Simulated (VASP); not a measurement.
# Se: response to an epitaxial strain

Se, P3_121 (no. 152), 3 atoms in the cell. PBE, relaxations at fixed in-plane lattice; PAW potentials Se (PBE set).

## Input

INCAR.step1:
```
SYSTEM = Se
PREC = Accurate
ENCUT = 350
EDIFF = 1E-8
ISMEAR = 0
SIGMA = 0.05
LREAL = .FALSE.
LASPH = .TRUE.
NELM = 100
ALGO = Normal
LWAVE = .FALSE.
LCHARG = .FALSE.
IBRION = 2
NSW = 60
ISIF = 3
EDIFFG = -0.002
POTIM = 0.5
KPAR = 4
```

INCAR.step2, as INCAR.step1 but for:
```
- EDIFFG = -0.002
+ EDIFFG = -5E-4
+ LATTICE_CONSTRAINTS = .FALSE. .FALSE. .TRUE.
```

KPOINTS:
```
Automatic mesh
0
Gamma
  8 8 6
  0 0 0
```

POSCAR.step1:
```
Se
1.0
    4.3662000000      0.0000000000      0.0000000000
   -2.1831000000      3.7812401200      0.0000000000
    0.0000000000      0.0000000000      4.9536000000
Se
3
Direct
    0.7746000000      0.7746000000      0.0000000000
    0.0000000000      0.2254000000      0.6666666700
    0.2254000000      0.0000000000      0.3333333300
```

POSCAR.step2:
```
Se
1.0
    4.5106315006      0.0000000000      0.0000000000
   -2.2553157503      3.9063214688      0.0000000000
    0.0000000000      0.0000000000      5.0485517066
Se
3
Direct
    0.7802256411      0.7802256411      0.0000000000
    0.0000000000      0.2197743589      0.6666666700
    0.2197743589      0.0000000000      0.3333333300
```

POSCAR.step4:
```
Se
1.0
    4.4880783431      0.0000000000      0.0000000000
   -2.2440391715      3.8867898615      0.0000000000
    0.0000000000      0.0000000000      5.0485517066
Se
3
Direct
    0.7802256411      0.7802256411      0.0000000000
    0.0000000000      0.2197743589      0.6666666700
    0.2197743589      0.0000000000      0.3333333300
```

POSCAR.step6:
```
Se
1.0
    4.4993549219      0.0000000000      0.0000000000
   -2.2496774609      3.8965556652      0.0000000000
    0.0000000000      0.0000000000      5.0485517066
Se
3
Direct
    0.7802256411      0.7802256411      0.0000000000
    0.0000000000      0.2197743589      0.6666666700
    0.2197743589      0.0000000000      0.3333333300
```

POSCAR.step8:
```
Se
1.0
    4.5219080794      0.0000000000      0.0000000000
   -2.2609540397      3.9160872725      0.0000000000
    0.0000000000      0.0000000000      5.0485517066
Se
3
Direct
    0.7802256411      0.7802256411      0.0000000000
    0.0000000000      0.2197743589      0.6666666700
    0.2197743589      0.0000000000      0.3333333300
```

POSCAR.step10:
```
Se
1.0
    4.5331846581      0.0000000000      0.0000000000
   -2.2665923291      3.9258530762      0.0000000000
    0.0000000000      0.0000000000      5.0485517066
Se
3
Direct
    0.7802256411      0.7802256411      0.0000000000
    0.0000000000      0.2197743589      0.6666666700
    0.2197743589      0.0000000000      0.3333333300
```

Commands (each step's output is kept before the next begins):
```
cat potpaw_PBE.64/Se/POTCAR > POTCAR
cp INCAR.step1 INCAR
cp POSCAR.step1 POSCAR
mpirun -np 4 vasp_std > vasp.out
# POSCAR: the relaxed cell with a and b scaled by 1
cp INCAR.step2 INCAR
cp POSCAR.step2 POSCAR
mpirun -np 4 vasp_std > vasp.out
cp CONTCAR POSCAR
mpirun -np 4 vasp_std > vasp.out
# POSCAR: the relaxed cell with a and b scaled by 0.995
cp POSCAR.step4 POSCAR
mpirun -np 4 vasp_std > vasp.out
cp CONTCAR POSCAR
mpirun -np 4 vasp_std > vasp.out
# POSCAR: the relaxed cell with a and b scaled by 0.9975
cp POSCAR.step6 POSCAR
mpirun -np 4 vasp_std > vasp.out
cp CONTCAR POSCAR
mpirun -np 4 vasp_std > vasp.out
# POSCAR: the relaxed cell with a and b scaled by 1.0025
cp POSCAR.step8 POSCAR
mpirun -np 4 vasp_std > vasp.out
cp CONTCAR POSCAR
mpirun -np 4 vasp_std > vasp.out
# POSCAR: the relaxed cell with a and b scaled by 1.005
cp POSCAR.step10 POSCAR
mpirun -np 4 vasp_std > vasp.out
cp CONTCAR POSCAR
mpirun -np 4 vasp_std > vasp.out
```

## Result

- d ln c / d ln a, c relaxed at each in-plane lattice: -0.26
- Biaxial modulus (GPa): 8

Cells held at set in-plane strains, c relaxed:

| In-plane strain (%) | c (Å) | In-plane stress (GPa, compression positive) | Energy (meV/atom) | Gap on the mesh (eV) |
|---|---|---|---|---|
| -0.5 | 5.0552 | 0.04 | 0.1 | 1.10 |
| -0.2 | 5.0518 | 0.02 | 0.0 | 1.11 |
| 0.0 | 5.0483 | -0.00 | 0.0 | 1.12 |
| 0.2 | 5.0451 | -0.02 | -0.0 | 1.13 |
| 0.5 | 5.0419 | -0.04 | -0.0 | 1.14 |

VASP 6.6.1 took 201 s on 4 cores (Intel Xeon Platinum 8488C (Sapphire Rapids)), a shared host.
